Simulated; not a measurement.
Put Sr2CaRuC6N6 in Fm-3m (No. 225): Sr on 8c; Ca on 4a; Ru on 4b; C on 24e; N on 24e. The cell of Sr2CaRuC6N6 is invented: cyanide-bridged rock-salt net of two metals, 2 guest cations a cell.

The calculation used an electronic-structure code, DFT PBE, scalar-relativistic, plane waves, PAW. Cutoff 420 eV, Γ-centred mesh, Gaussian smearing, no spin polarisation.

The zero of energy is the elements' standard structures at the same level (N₂ as a molecule); no fitted shifts are applied.

Q: Which cell and coordinates does it relax to?

A:

Space group Fm-3m (No. 225). a = 11.398 Å, b = 11.398 Å, c = 11.398 Å, α = 90.00°, β = 90.00°, γ = 90.00°
```tsv
atom	site	symmetry	x	y	z
Sr	8c	-43m	0.2500	0.7500	0.7500
Ca	4a	m-3m	0.0000	0.0000	0.0000
Ru	4b	m-3m	0.5000	0.0000	0.0000
C	24e	4m.m	0.2225	0.0000	0.0000
N	24e	4m.m	0.3259	0.0000	0.0000
```

Sr has 12 C at 4.04 Å and 12 N at 4.12 Å (long contacts); Ca is surrounded by 6 C at 2.54 Å; around Ru lie 6 N at 1.98 Å; C is surrounded by 1 N at 1.18 Å, 1 Ca at 2.54 Å, 1 Ru at 3.16 Å, 4 C at 3.59 Å, 4 N at 3.73 Å and 4 Sr at 4.04 Å; around N lie 1 C at 1.18 Å, 1 Ru at 1.98 Å, 4 N at 2.81 Å, 1 Ca at 3.71 Å, 4 C at 3.73 Å, 1 N at 3.97 Å and 4 Sr at 4.12 Å. Another local minimum with the same sites may exist.

Q: Where does its energy lie, and is it a metal?

A: The energy over the elements is +0.17 eV/atom and the gap on the 6×6×6 mesh of the 16-atom cell is 0.01 eV. It can't be a ground state, since the elements alone are lower.

The last run used Gaussian smearing of 0.10 eV. The reference form of C is held partly by dispersion forces, which this level lacks. A gap this small is below the smearing, so the run can't tell it from none. Symmetry constrained the relaxation, so the result can be a saddle point.

Wall time of the runs with 16 atoms in the input, where recorded: PBE single point, 39 s; PBE cell relaxation (2 runs), 94 s to 4 min each. They ran on one thread of Arm Neoverse V2. Launch command: `dft run input.yaml --threads 1 --pin off --max-ram 2560MiB --backend cpu --events-out ev --progress --plain --runs-dir out`. This isn't a like-for-like benchmark. The hosts were shared, so the times are rough. The program was a development build.
